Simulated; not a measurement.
Notes on GdPd3

```
Pd Gd
1.0
     4.15719    0.00000    0.00000
    -0.00582    4.17284    0.00000
     0.00000    0.00000   19.42911
Pd Gd
3 1
Direct
  0.49243 0.95883 0.44158
  0.53439 0.46345 0.53996
  0.97067 0.53103 0.43749
  0.00459 0.00650 0.56251
```

Level: r2SCAN, dipole correction along c, collinear spin; 500 eV; 4×4×1 Γ-centred mesh; fermi-dirac occupations (width 0.1 eV); the program, fixed geometry.

Magnetic state (reached from a saved solution, and it need not be the lowest): Gd4 up.

Problem. Which atom feels the largest force, and which way?

Solution. The largest is on Gd4: 1.51 eV/Å, components (0.18, -0.34, -1.46). It makes 95° with the line to a nearest neighbour, Pd2 at 2.77 Å.

Problem. Is there a gap?

Solution. It is a metal, with about 2.7 states/eV a cell as the mean within 0.25 eV of the Fermi level.

Problem. What is the formation energy?

Solution. 0.18 eV an atom against the elements' usual phases (free molecules for gases, crystals otherwise, with no correction for O₂ or N₂), so at this geometry it isn't bound against them. Relaxing would lower it.

Problem. Give the Bader charges.

Solution. Bader charges in e: Gd +1.60, Pd -1.04 to -0.26. In the mean Gd gives up most and Pd takes most.

Problem. What do density and ELF say about some of the short contacts?

Solution. Pd–Pd at 2.67 Å: least valence density 0.34 e/Å³ and ELF 0.21 there. Pd–Gd at 2.77 Å: least valence density 0.32 e/Å³ and ELF 0.20 there. These are pseudo-fields; inside the PAW spheres they differ from the all-electron ones.

Problem. Give the spin moments.

Solution. Gd4 +7.29 μB of spin moment in Bader basins; net size 7.57 μB a cell.

Origin: a slab in vacuum, so it need not be a known compound. Caveats: the exchange-correlation potential is rough where the density is thin; the k mesh is coarse if the cell is a metal; atoms or cell far from equilibrium; stress is the mean over slab and vacuum; f shells without a U or exact exchange are poorly placed.

Timing: the run behind this (4 atoms in its input) needed 3.4 min of wall time on one thread (processor not recorded). The program was a development build.
